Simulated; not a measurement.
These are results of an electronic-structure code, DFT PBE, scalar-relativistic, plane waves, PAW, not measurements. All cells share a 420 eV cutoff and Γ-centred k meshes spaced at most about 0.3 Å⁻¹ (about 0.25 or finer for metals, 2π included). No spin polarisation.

Each guess is relaxed in cell and atoms at zero pressure, on a coarse mesh first where it starts far from rest and then on a converged one. The steps can't lower the symmetry of the start, but it can rise. Energies are static (0 K, no zero-point motion).

Two unrelaxed guesses for Hf2Ge3:

A.

```xyz
5
Lattice="4.5495 0.0000 0.0000 -2.2748 3.9400 0.0000 0.0000 0.0000 5.3989" Properties=species:S:1:pos:R:3 pbc="T T T"
Hf    0.0000    0.0000    3.9891
Hf    0.0000    0.0000    1.4098
Ge    2.2748    0.0000    2.6994
Ge   -1.1374    1.9700    2.6994
Ge    1.1374    1.9700    2.6994
```

B.

```xyz
10
Lattice="6.0488 0.0000 0.0000 0.0000 6.0488 0.0000 0.0000 0.0000 6.0488" Properties=species:S:1:pos:R:3 pbc="T T T"
Hf    1.5122    1.5122    1.5122
Hf    1.5122    4.5366    4.5366
Hf    4.5366    4.5366    1.5122
Hf    4.5366    1.5122    4.5366
Ge    0.0000    3.0244    3.0244
Ge    0.0000    3.0244    0.0000
Ge    3.0244    0.0000    3.0244
Ge    0.0000    0.0000    3.0244
Ge    3.0244    0.0000    0.0000
Ge    3.0244    3.0244    0.0000
```

Problem. Do they relax into the same structure? If not, which is lower?

Solution. No. B ends lower, by 0.45 eV/atom. A: P6/mmm at 19.4 Å³/atom → P6/mmm at 27.3 Å³/atom; B: Pn-3m at 22.1 Å³/atom → Pn-3m at 24.8 Å³/atom. Counting Ge atoms around Hf (those within 1.25 times the shortest such distance or 1.15 times the sum of covalent radii), the end of A and the end of B both have Hf 6. The end of A holds Ge–Ge nets (shortest 2.63 Å); in the end of B the shortest Ge–Ge distance is 3.14 Å. End of A. Conventional cell: a = 5.267 Å, c = 5.672 Å. Around Hf lie 1 Hf at 2.66 Å, 6 Ge at 2.95 Å and 1 Hf at 3.01 Å; Ge is surrounded by 4 Ge at 2.63 Å and 4 Hf at 2.95 Å. End of B. Conventional cell: a = 6.283 Å. Around Hf lie 6 Ge at 2.72 Å; Ge has 4 Hf at 2.72 Å and 4 Ge at 3.14 Å.

Ends held by symmetry can be saddle points. Neither end is the lowest form computed: that has space group P6/mmm (No. 191) and lies 0.39 eV/atom below the better end. Even the lowest of the cells shown lies +0.22 eV/atom against the elements. Spin–orbit coupling, which can matter for Hf, is left out. Some structure types and database cells were kept out of the candidates from the start, so a known form may be missing.
